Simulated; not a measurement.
The calculation used DFT PBE, scalar-relativistic, plane waves, PAW. All cells share a 420 eV cutoff and Γ-centred k meshes spaced at most about 0.3 Å⁻¹ (about 0.25 or finer for metals, 2π included). No spin polarisation.

Each guess is relaxed in cell and atoms at zero pressure, on a coarse mesh first where it starts far from rest and then on a converged one. The steps can't lower the symmetry of the start, but it can rise. Energies are static (0 K, no zero-point motion).

Two unrelaxed guesses for RbAs4:

A.

```
Rb As
1.0
     2.80941   -1.67974    0.00000
     2.80941    1.67974    0.00000
    -1.95008    0.00000   13.49272
Rb As
1 4
Direct
  0.00000 0.00000 0.00000
  0.37530 0.37530 0.22283
  0.81011 0.81011 0.41818
  0.18989 0.18989 0.58182
  0.62470 0.62470 0.77717
```

B.

```
Rb As
1.0
     5.10706   -5.10706    0.00000
     5.10706    5.10706    0.00000
     0.00000    0.00000    4.69461
Rb As
1 4
Direct
  0.00000 0.00000 0.00000
  0.69500 0.30500 0.00000
  0.30500 0.69500 0.00000
  0.80500 0.80500 0.50000
  0.19500 0.19500 0.50000
```

Question: Where do they end, and which end is lower?

Answer: A ends lower, by 194 meV/atom. A: C2/m at 25.5 Å³/atom → R-3m at 27.5 Å³/atom; B: Cmmm at 49.0 Å³/atom → Cmmm at 35.1 Å³/atom. Counting As atoms around Rb (those within 1.25 times the shortest such distance or 1.15 times the sum of covalent radii), the end of A has Rb 6 and the end of B has Rb 10. The end of A holds As–As nets (shortest 2.59 Å); the end of B holds As–As pairs (shortest 2.33 Å). End of A. Conventional cell: a = 4.047 Å, c = 29.127 Å. Rb is surrounded by 6 As at 3.55 Å and 6 Rb at 4.05 Å; As on its first site has 3 As at 2.59 Å and 3 Rb at 3.55 Å; As on its second site has 3 As at 2.59 Å and 3 As at 3.15 Å. End of B. Conventional cell: a = 7.524 Å, b = 9.781 Å, c = 4.771 Å. Rb has 6 As at 3.53–3.71 Å and 4 As at 3.94 Å; As on a site of symmetry m2m has 1 As at 2.35 Å, 4 As at 2.90 Å, 1 Rb at 3.71 Å and 2 Rb at 3.94 Å; around As on a site of symmetry 2mm lie 1 As at 2.33 Å, 4 As at 2.90 Å and 2 Rb at 3.53 Å.

Ends held by symmetry can be saddle points. No dispersion correction is applied, so the spacing and binding between layers, chains or molecules are poorly described (R-3m), and this can change margins and order among such cells. In R-3m, Cmmm an odd number of electrons in the primitive cell allows no gap without spin; a larger cell or a magnetic state could open one.
